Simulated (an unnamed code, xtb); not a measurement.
**Group exchange: C2H2 + C2H6O2Si → C2H4Si + C2H4O2**

Species: C2H2 (acetylene) `C#C`, singlet; C2H6O2Si `CC(=O)O[SiH3]`, singlet; C2H4Si `C#C[SiH3]`, singlet; C2H4O2 (acetic acid) `CC(=O)O`, singlet. The partners trade H for SiH3: C–H and O–SiH3 bonds give way to C–SiH3 and O–H.

Shapes, held fixed at every level: PBE0-D4/def2-TZVP. Flexible molecules stand in one conformer, not always the lowest. Programs: unnamed code, xtb 6.7.1. The zero-point and thermal change to 298 K, harmonic and unscaled (PBE0-D4/def2-TZVP), is +2.4 kJ/mol.

```tsv
level	kind	ΔH(298 K) (kJ/mol)	less CCSD(T)/CBS estimate	core time (sum over the molecules)
GFN0-xTB	semi-empirical	+10.3	-36.9	–
PBE-D4/def2-TZVPP	GGA	+33.5	-13.7	14 s
PBE0-D4/def2-TZVPP	global hybrid	+37.0	-10.2	15 s
B2PLYP/def2-TZVPP	double hybrid	+44.3	-2.9	29 s
MP2/def2-SVP	perturbation theory	+40.1	-7.1	–
CCSD/def2-SVP	coupled cluster or CI	+41.3	-5.9	–
CCSD(T)/def2-TZVPP	coupled cluster or CI	+46.4	-0.8	10 min
CCSD(T)/CBS estimate	coupled cluster or CI	+47.2	0.0	12 min
```

The highest level, CCSD(T)/CBS estimate, gives ΔH(298 K) = +47.2 kJ/mol; the levels span +10.3 to +47.2. The column of differences is taken from that level and isn't an error. No measured value is set beside it here. The CBS estimate extrapolates MP2 from def2-TZVPP and def2-QZVPP and adds CCSD(T) − MP2 in the triple-zeta set, cores frozen. Core time is wall time times threads, on shared x86 and Arm servers, and rough.

Hardware: 1 to 4 threads of various Intel Xeon processors (where recorded). Some hosts were shared with other jobs. The unnamed code was a development build.
